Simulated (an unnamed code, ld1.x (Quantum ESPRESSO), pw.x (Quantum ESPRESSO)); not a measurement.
**From atom to crystal: TM potential for rubidium (Rb)**

* Element: Rb (Z = 37)
* Generator: ld1.x (Quantum ESPRESSO) 7.5
* Type: norm-conserving Troullier–Martins (Kleinman–Bylander form)
* Functional: PBEsol
* Relativity: scalar-relativistic
* Frozen core: [Kr]
* Valence charge: 1
* Reference configuration: 4d0 5s0.5 5p0 (charge +0.5)
* Partial waves: 5p (bound, empty): rc 4.20 bohr; 4d (bound, empty): rc 4.20 bohr; 5s (bound): rc 2.85 bohr
* Local potential: the s channel
* Core correction: none

Atomic tests: cutoffs needed: 6 Ry and 8 Ry (the cutoffs (Ry, on a coarse ladder) from which the occupation-weighted sum of valence levels, in a spherical-Bessel basis at the reference potential, stays within 10 and 1 mRy of its value at 400 Ry); ghost test: no extra level below or beside the all-electron valence levels (p, d, s, f tested) (spherical-Bessel basis up to 400 Ry, 20 bohr box); largest excitation error: +81 meV (all-electron minus pseudo) for 4d1 5s0 5p0, out of 4 test configurations.

Crystal test: bcc Rb in pw.x 7.5, no spin, 8³ k-points, Fermi–Dirac smearing 0.01 Ry, cutoffs 35/140 Ry. The reference is all-electron LAPW (unnamed code) with the same functional, mesh and smearing; V0 and B0 come from Birch–Murnaghan fits to the pressures at five volumes. Errors are pseudo minus all-electron; Δ is the rms difference of the E(V) curves that follow from these fits, minima aligned, over ±6 % about the mean V0. Mesh and smearing are coarse, so the numbers serve the comparison and aren't converged zero-temperature values; the lattice is a test structure that the element need not adopt.

```tsv
V (Å³/atom)	P all-electron (GPa)	P pseudo (GPa)
82.546	0.16	0.25
84.719	0.07	0.17
86.891	-0.00	0.10
89.063	-0.07	0.04
91.236	-0.13	-0.02
```

All-electron: a0 = 5.579 Å (V0 = 86.80 Å³/atom), B0 = 2.9 GPa.

Pseudopotential: mean pressure error (GPa): +0.10; a0 (Å): 5.657; a0 error (%): +1.41; B0 error (%): -18.2; Δ (meV/atom): 2.1. This is a poor potential for the solid. The logarithmic derivative shows an extra or strongly shifted pseudo pole above the reference energy (s near 0.88 Ry).

At the middle volume, how do free energy and pressure move when the wave cutoff is lowered (ecutrho kept at four times it)?

```
cutoff (Ry)  shift of F (meV/atom)  shift of P (GPa)
         16                   +2.8             -0.01
         21                   +1.5             +0.00
         28                   +0.3             -0.00
```

The run at the middle volume (29 k-points, 7 iterations) took about 3.8 s on one core of a shared host (Intel(R) Xeon(R) 6975P-C, 192 threads, 756 GiB, load 71).
